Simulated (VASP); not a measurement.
# Si12Ni2H (an interface model) in VASP: relaxation of the atoms with PBE

Aim: the relaxation of the atoms of Si12Ni2H (an interface model) with PBE.

All numbers are computed with VASP 6.6.1; they aren't measurements. Logs are shortened: lines on timing, memory, paths and dates and some standing lists are left out, and cuts for length are marked.

## 1. The crystal as given

The cell holds a interface, 15 atoms: a = 3.867 Å, b = 3.867 Å, c = 30.625 Å, α = 90.00°, β = 90.00°, γ = 120.00°.

The cell was built by a generator and needn't be a form met in nature.

## 2. Relaxation of the atoms, PBE

Contents of INCAR:

```
ALGO     = Normal         # electronic algorithm
DIPOL    = 0.5 0.5 0.524
EDIFF    = 1E-6           # SCF threshold, eV
EDIFFG   = -0.02          # ionic threshold
ENCUT    = 520            # plane-wave cutoff, eV
GGA      = PE             # functional
IBRION   = 2              # ionic algorithm
IDIPOL   = 3            
ISIF     = 2              # what is computed and relaxed
ISMEAR   = 1              # smearing method
KPAR     = 4            
LASPH    = T              # aspherical terms in the spheres
LCHARG   = F              # write CHGCAR
LDIPOL   = T            
LREAL    = F              # projectors in reciprocal space
LWAVE    = F              # write WAVECAR
NELM     = 120            # most SCF steps
NSW      = 90             # ionic steps
PREC     = Accurate       # precision mode
SIGMA    = 0.1            # smearing width, eV
```

Contents of KPOINTS:

```
k-points
0
Gamma
  10 10 1
```

Contents of POSCAR:

```
Si12Ni2H
1.0
    3.8668983000      0.0000000000      0.0000000000
   -1.9334491000      3.3488322000      0.0000000000
    0.0000000000      0.0000000000     30.6252887400
Si Ni H
12 2 1
Direct
    0.0000000000      0.0000000000      0.2448956500
    0.6666670000      0.3333330000      0.2706694800
    0.6666670000      0.3333330000      0.3479909700
    0.3333330000      0.6666670000      0.3737648000
    0.3333330000      0.6666670000      0.4510862800
    0.0000000000      0.0000000000      0.4768601100
    0.0000000000      0.0000000000      0.5541783200
    0.6666670000      0.3333330000      0.5799521500
    0.6666670000      0.3333330000      0.6517882000
    0.0000000000      1.0000000000      0.7025555000
    0.3333340000      0.6666660000      0.7533194900
    0.6666670000      0.3333330000      0.8040834800
    0.3333340000      0.6666660000      0.6771702000
    0.0000000000      1.0000000000      0.7786981800
    0.0000000000      0.0000000000      0.1959165200
```

Potentials or basis: VASP PAW PBE potentials, release 64 (Si, Ni, H).

On the command line:

```bash
$ cat potpaw_PBE.64/Si/POTCAR potpaw_PBE.64/Ni/POTCAR potpaw_PBE.64/H/POTCAR > POTCAR
$ mpirun -np 4 vasp_std > vasp.out
```

OUTCAR:

```text
EDIFF = 1E-6
   EDIFFG = -0.02
   ENCUT = 520
   GGA = PE
   IBRION = 2
   ISIF = 2
   ISMEAR = 1
   LASPH = T
   LREAL = F
   NELM = 120
   NSW = 90
   PREC = Accurate

 ion  position               nearest neighbor table
   1  0.000  0.000  0.245-  15 1.50   2 2.37   2 2.37   2 2.37
   2  0.667  0.333  0.271-   1 2.37   1 2.37   1 2.37   3 2.37
   3  0.667  0.333  0.348-   4 2.37   4 2.37   4 2.37   2 2.37
   4  0.333  0.667  0.374-   3 2.37   3 2.37   3 2.37   5 2.37
   5  0.333  0.667  0.451-   6 2.37   6 2.37   6 2.37   4 2.37
   6  0.000  0.000  0.477-   7 2.37   5 2.37   5 2.37   5 2.37
   7  0.000  0.000  0.554-   6 2.37   8 2.37   8 2.37   8 2.37
   8  0.667  0.333  0.580-   9 2.20   7 2.37   7 2.37   7 2.37
   9  0.667  0.333  0.652-   8 2.20  13 2.36  13 2.36  13 2.36  10 2.72  10 2.72  10 2.72
  10  0.000  0.000  0.703-  14 2.33  13 2.36  13 2.36  13 2.36  11 2.72  11 2.72  11 2.72   9 2.72
                             9 2.72   9 2.72
  11  0.333  0.667  0.753-  13 2.33  14 2.36  14 2.36  14 2.36  12 2.72  10 2.72  10 2.72  12 2.72
                            12 2.72  10 2.72
  12  0.667  0.333  0.804-  14 2.36  14 2.36  14 2.36  11 2.72  11 2.72  11 2.72
  13  0.333  0.667  0.677-  11 2.33   9 2.36   9 2.36   9 2.36  10 2.36  10 2.36  10 2.36
  14  0.000  0.000  0.779-  10 2.33  11 2.36  11 2.36  11 2.36  12 2.36  12 2.36  12 2.36
  15  0.000  0.000  0.196-   1 1.50

  LATTYP: Found a hexagonal cell.
 ALAT       =     3.8668983000
 C/A-ratio  =     7.9198588543

  Lattice vectors:

 A1 = (   3.8668983000,   0.0000000000,   0.0000000000)
 A2 = (  -1.9334491000,   3.3488322000,   0.0000000000)
 A3 = (   0.0000000000,   0.0000000000,  30.6252887400)

Analysis of symmetry for initial positions (statically):
=====================================================================
 Subroutine PRICEL returns:
 Original cell was already a primitive cell.

 Routine SETGRP: Setting up the symmetry group for a
 hexagonal supercell.

 Subroutine GETGRP returns: Found  6 space group operations
 (whereof  6 operations were pure point group operations)
 out of a pool of 24 trial point group operations.

The static configuration has the point symmetry C_3v.

Analysis of symmetry for dynamics (positions and initial velocities):
=====================================================================
 Subroutine PRICEL returns:
 Original cell was already a primitive cell.

[... 173 lines left out ...]
  free energy    TOTEN  =       -79.99321347 eV

  energy without entropy =      -79.98686671  energy(sigma->0) =      -79.99109788

------------------------ aborting loop because EDIFF is reached ----------------------------------------

  FORCE on cell =-STRESS in cart. coord.  units (eV):
  Direction    XX          YY          ZZ          XY          YZ          ZX
  --------------------------------------------------------------------------------------
  -------------------------------------------------------------------------------------
  Total       -3.6621829     -3.6621830      2.2278645     -0.0000001      0.0000000      0.0000000
  in kB      -14.7949765    -14.7949769      9.0004251     -0.0000002      0.0000000      0.0000000
  external PRESSURE =      -6.8631761 kB  Pullay stress =       0.0000000 kB
[... 87 lines left out ...]
 number of electron      68.9999995 magnetization

------------------------ aborting loop because EDIFF is reached ----------------------------------------

 vacuum level on the upper side and lower side of the slab       (xc-potential included)        -0.003        -0.310

  FORCE on cell =-STRESS in cart. coord.  units (eV):
  Direction    XX          YY          ZZ          XY          YZ          ZX
  --------------------------------------------------------------------------------------
  -------------------------------------------------------------------------------------
  Total       -2.4507574     -2.4507574     -0.7138588     -0.0000000     -0.0000000     -0.0000000
  in kB       -9.9008976     -9.9008979     -2.8839425     -0.0000001     -0.0000000     -0.0000000
  external PRESSURE =      -7.5619127 kB  Pullay stress =       0.0000000 kB
[... 30 lines left out ...]
  FREE ENERGIE OF THE ION-ELECTRON SYSTEM (eV)
  ---------------------------------------------------
  free  energy   TOTEN  =       -80.1613481516 eV

  energy  without entropy=      -80.1583198082  energy(sigma->0) =      -80.16033870

[... ionic steps 4 to 9 ...]

--------------------------------------- Ionic step       10  -------------------------------------------

 number of electron      69.0000002 magnetization

------------------------ aborting loop because EDIFF is reached ----------------------------------------
[... 93 lines left out ...]
--------------------------------------- Ionic step       12  -------------------------------------------

 number of electron      69.0000004 magnetization

 dipolmoment           0.000000      0.000000      0.032162 electrons x Angstroem

 Free energy of the ion-electron system (eV)
  ---------------------------------------------------
  ext. energy  EPLUGINS =         0.00000000
  ---------------------------------------------------
  free energy    TOTEN  =       -80.22979088 eV

  energy without entropy =      -80.22976543  energy(sigma->0) =      -80.22978239

 E-fermi :   2.7089     XC(G=0):  -6.8231

 val. band max:        2.6373687705   @ k =   0.1000   0.1000   0.0000
 cond. band min:       2.7456221152   @ k =   0.2000   0.1000   0.0000
 fundamental gap:      0.1082533447
 Fermi energy:         2.7088997020

 k-point     1 :       0.0000    0.0000    0.0000
  band No.  band energies     occupation
      1      -9.9861      2.00000
      2      -9.3278      2.00000
      3      -8.9479      2.00000
      4      -8.4798      2.00000
      5      -8.0531      2.00000
      6      -7.5010      2.00000
[... 619 lines left out ...]
     41       5.4063      0.00000
     42       5.7559      0.00000

------------------------ aborting loop because EDIFF is reached ----------------------------------------

 vacuum level on the upper side and lower side of the slab       (xc-potential included)         0.206        -0.235

  FORCE on cell =-STRESS in cart. coord.  units (eV):
  Direction    XX          YY          ZZ          XY          YZ          ZX
  --------------------------------------------------------------------------------------
  -------------------------------------------------------------------------------------
  Total       -1.3897862     -1.3897863      0.3775826     -0.0000000      0.0000000      0.0000000
  in kB       -5.6146444     -5.6146446      1.5254086     -0.0000001      0.0000000      0.0000000
  external PRESSURE =      -3.2346268 kB  Pullay stress =       0.0000000 kB
[... 30 lines left out ...]
  FREE ENERGIE OF THE ION-ELECTRON SYSTEM (eV)
  ---------------------------------------------------
  free  energy   TOTEN  =       -80.2297908773 eV

  energy  without entropy=      -80.2297654302  energy(sigma->0) =      -80.22978239

 reached required accuracy - stopping structural energy minimisation

 vacuum level on the upper side and lower side of the slab         7.448         6.998
```

It took 14 min on 4 MPI ranks of Intel Xeon Platinum 8488C (Sapphire Rapids), shared host; peak memory 0.67 GiB.

Results:

```
Free energy                  : -80.2298 eV
Energy gained by relaxing    : 15.8 meV/atom
Ionic steps                  : 12
Largest force after relaxing : 0.019 eV/Å
Band gap on the k mesh       : none (metal or under the smearing width)
```

Forces on the atoms (eV/Å):
```
Si   0.000  0.000 -0.011
Si   0.000  0.000 -0.015
Si   0.000  0.000 -0.019
Si   0.000  0.000  0.002
Si   0.000  0.000 -0.005
Si   0.000  0.000  0.004
Si   0.000  0.000  0.013
Si   0.000  0.000  0.007
Si   0.000  0.000  0.001
Si   0.000  0.000 -0.001
Si   0.000  0.000  0.000
Si   0.000  0.000  0.009
Ni   0.000  0.000  0.003
Ni   0.000  0.000  0.005
H    0.000  0.000  0.007
```

The path:
```
step  energy change (eV)  largest force (eV/Å)  pressure (GPa)
   1              0.0000                1.8512           -0.69
   2             -0.1680                0.5629           -0.75
   3             -0.1681                0.5662           -0.76
   4             -0.2075                0.3295           -0.62
   5             -0.2260                0.3341           -0.44
   6             -0.2311                0.2880           -0.40
   7             -0.2323                0.1088           -0.41
   8             -0.2349                0.0756           -0.35
   9             -0.2352                0.0752           -0.35
  10             -0.2363                0.0312           -0.34
  11             -0.2364                0.0328           -0.34
  12             -0.2366                0.0190           -0.32
```

Final structure:
```yaml
crystal:
  lattice:
    - [3.86690, 0.00000, 0.00000]
    - [-1.93345, 3.34883, 0.00000]
    - [0.00000, 0.00000, 30.62529]
  atoms:
    - { symbol: Si, position: [0.00000, 0.00000, 0.24551] }
    - { symbol: Si, position: [0.66667, 0.33333, 0.27037] }
    - { symbol: Si, position: [0.66667, 0.33333, 0.34752] }
    - { symbol: Si, position: [0.33333, 0.66667, 0.37314] }
    - { symbol: Si, position: [0.33333, 0.66667, 0.45035] }
    - { symbol: Si, position: [0.00000, 0.00000, 0.47593] }
    - { symbol: Si, position: [0.00000, 0.00000, 0.55327] }
    - { symbol: Si, position: [0.66667, 0.33333, 0.57855] }
    - { symbol: Si, position: [0.66667, 0.33333, 0.65549] }
    - { symbol: Si, position: [0.00000, 0.00000, 0.70037] }
    - { symbol: Si, position: [0.33333, 0.66667, 0.75641] }
    - { symbol: Si, position: [0.66667, 0.33333, 0.80115] }
    - { symbol: Ni, position: [0.33333, 0.66667, 0.68086] }
    - { symbol: Ni, position: [0.00000, 0.00000, 0.77764] }
    - { symbol: H, position: [0.00000, 0.00000, 0.19638] }
```
